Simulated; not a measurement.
**Structure optimisation: vanadium, dhcp**

Method: DFT, RPBE, plane waves (420 eV) with PAW, scalar-relativistic. (PAW data from PBE, frozen cores regenerated.)

k-point mesh 13×13×4, Fermi-Dirac smearing 0.1 eV, no spin polarisation. Cell and atoms relax.

Starting structure:

```
V
1.0
     2.69407    0.00000    0.00000
    -1.34704    2.33314    0.00000
     0.00000    0.00000    8.79885
V
4
Cartesian
  0.0000 0.0000 0.0000
  0.0000 0.0000 4.3994
  0.0000 1.5554 2.1997
  1.3470 0.7777 6.5991
```

Problem. The pressure at the start is 5.1 GPa. By how much does the volume change?

Solution. From 13.83 to 14.21 Å³ per atom, 2.8 %. The final cell has a = 2.658 Å, c = 9.293 Å (c/a = 3.496).

Problem. How much energy does the relaxation gain?

Solution. 15.6 meV per atom.

The RPBE relaxation behind this (4 atoms in its input) took 12 s (wall time) on 2 threads of AMD EPYC 9R45 (Zen 5). The host was shared, so the time is rough. The program was a development build.
